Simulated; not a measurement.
All numbers below come from DFT PBE, scalar-relativistic, plane waves, PAW. All cells share a 420 eV cutoff and Γ-centred k meshes spaced about 0.3 Å⁻¹ or finer (0.25 for metals, 2π included). No spin polarisation.

Temperature and zero-point effects are left out.

Two forms of Y2AlGe4 were relaxed alike.

A.

```
Y Al Ge
1.0
     3.99081    0.00000    0.00000
     0.00000    3.99081    0.00000
     0.00000    0.00000    9.73507
Y Al Ge
2 1 4
Direct
  0.50000 0.00000 0.74361
  0.00000 0.50000 0.25639
  0.50000 0.50000 0.00000
  0.50000 0.00000 0.16051
  0.00000 0.50000 0.83949
  0.50000 0.50000 0.50000
  0.00000 0.00000 0.50000
```

B.

```
Y Al Ge
1.0
     5.90960    0.00000    0.00000
    -2.95480    5.11787    0.00000
     0.00000    0.00000    4.97920
Y Al Ge
2 1 4
Cartesian
  0.0000 3.4119 0.0000
  2.9548 1.7060 0.0000
  0.0000 0.0000 2.4896
  2.9548 0.0000 2.4896
  -1.4774 2.5589 2.4896
  1.4774 2.5589 2.4896
  0.0000 0.0000 0.0000
```

Problem. Which would you expect to be lower, and how large is the difference?

Solution. A is lower, by 110 meV/atom. A has space group P-4m2 (No. 115), 22.1 Å³/atom and no gap on its mesh; B has space group P6/mmm (No. 191), 21.5 Å³/atom and no gap. Counting Ge atoms around Al and Y (those within 1.25 times the shortest such distance or 1.15 times the sum of covalent radii; a plus sign parts nearer from farther groups), A has Y 8, Al 4 and B has Y 6+3, Al 2+6. In A, around Y lie 8 Ge at 2.97–3.10 Å and 2 Al at 3.20 Å; Al has 4 Ge at 2.53 Å and 4 Y at 3.20 Å; Ge on a site of symmetry 2mm is surrounded by 2 Al at 2.53 Å and 4 Y at 2.97 Å; 2 more sites not described. In B, around Y lie 6 Ge at 3.02 Å, 3 Ge at 3.41 Å and 3 Y at 3.41 Å; Al has 2 Ge at 2.49 Å and 6 Ge at 2.95 Å; Ge on a site of symmetry mmm has 2 Al at 2.95 Å, 4 Ge at 2.95 Å, 4 Y at 3.02 Å and 4 Ge at 3.86 Å; 1 more site not described. Both come from trial cells of a structure search, whose lowest cell (P4_2/mcm, 21.9 Å³/atom) lies 38 meV/atom below the lower of the two.

With atoms moved at random, A came back. B had no clear such test and can be a saddle point. Some candidate types were left out of the draw beforehand, so a known form may be missing.

Run times: 3 of the runs behind this (PBE cell relaxation; inputs of 7 to 14 atoms) took 39 s to 2.1 min of wall time each, on 1 to 4 threads of Arm Neoverse V2. Launch command of the longest: `dft run input.yaml --threads 1 --pin off --max-ram 2560MiB --backend cpu --events-out ev --progress --plain --runs-dir out`. The hosts were shared, so the times are rough. The program was a development build.
